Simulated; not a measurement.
Computed with DFT PBE, scalar-relativistic, plane waves, PAW. Settings: cutoff 420 eV, Γ-centred meshes spaced at most about 0.3 Å⁻¹, and about 0.25 Å⁻¹ or finer for metals (2π included), Gaussian smearing. No spin polarisation in the final relaxations.

Temperature and zero-point effects are left out.

Two relaxed structures of MgCd3O:

A.

```
Mg Cd O
1.0
     4.70245    0.00000    0.00000
     0.00000    4.70245    0.00000
     0.00000    0.00000    4.70245
Mg Cd O
1 3 1
Direct
  0.50000 0.50000 0.50000
  0.50000 0.00000 0.00000
  0.00000 0.50000 0.00000
  0.00000 0.00000 0.50000
  0.00000 0.00000 0.00000
```

B.

```
Mg Cd O
1.0
     7.48623    0.00000    0.00000
    -3.74312    6.48327    0.00000
     0.00000    0.00000    4.67618
Mg Cd O
2 6 2
Cartesian
  0.0000 0.0000 2.3381
  0.0000 0.0000 0.0000
  3.7431 3.8174 3.5071
  -1.4344 5.1503 1.1690
  1.4344 5.1503 1.1690
  2.3087 1.3329 3.5071
  0.0000 2.6658 1.1690
  5.1775 1.3329 3.5071
  3.7431 2.1611 1.1690
  0.0000 4.3222 3.5071
```

Question: Which would you expect to be lower, and how large is the difference?

Answer: A is lower, by 0.37 eV/atom. A has the antiperovskite type, space group Pm-3m (No. 221), 20.8 Å³/atom and no gap on its mesh; B has space group P6_3/mmc (No. 194), 22.7 Å³/atom and no gap. Counting Cd or Mg atoms around O (for each partner element, those within 1.25 times its shortest distance or 1.15 times the sum of covalent radii, where it is the nearest in units of that sum or under 1.3; the shortest distance is added where it exceeds 1.18 times the sum of covalent radii), A has O 6 and B has O 6 from 2.9 Å. The denser one is the lower, and pressure would at first widen the difference. Both come from invented guesses. A third cell relaxed alike, in P4mm, lies 83 meV/atom below the lower of the two.

Cells relaxed within their symmetry can be saddle points.

Run times: 3 of the runs behind this (PBE cell relaxation; inputs of 5 to 10 atoms) needed 51 s to 7 min of wall time each, on one thread of Intel Xeon at 2.5 GHz (Skylake/Cascade Lake). Launch command: `dft run input.yaml --threads 1 --pin off --max-ram 2560MiB --backend cpu --events-out ev --progress --plain --runs-dir out`. The hosts were shared with other jobs. The program was a development build.
